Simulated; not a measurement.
## Equation of state of chromium, hcp

The calculation used DFT, r2SCAN, plane waves (500 eV) with PAW, scalar-relativistic. (PAW data from PBE, frozen cores regenerated.)

The cell is scaled uniformly from the relaxed one, with fractional coordinates and shape fixed. Energies are extrapolated to zero smearing, pressures are those at the given smearing. Magnetic state: antiferromagnetic.

| V (Å³/atom) | E − E₀ (meV/atom) | P (GPa) | sphere moment (μB) |
| --- | --- | --- | --- |
| 13.083 | 52.6 | 10.22 | 2.61 |
| 13.678 | 23.0 | 6.21 | 2.80 |
| 14.272 | 5.9 | 3.01 | 2.97 |
| 14.867 | -0.3 | 0.08 | 3.11 |
| 15.462 | 4.0 | -2.44 | 3.23 |
| 16.056 | 16.6 | -4.45 | 3.34 |
| 16.651 | 35.9 | -6.19 | 3.43 |

Task: Fit a third-order Birch-Murnaghan equation.

Result: V₀ = 14.91 Å³/atom, B₀ = 65 GPa, B₀′ = 2.5.

Cost: 7 timed runs behind this (r2SCAN equation of state; inputs of 2 atoms) took 52 to 73 s of wall time each (median 64 s), on one thread of Intel Xeon Platinum 8259CL (Skylake/Cascade Lake). The hosts were shared with other jobs. The program was a development build.
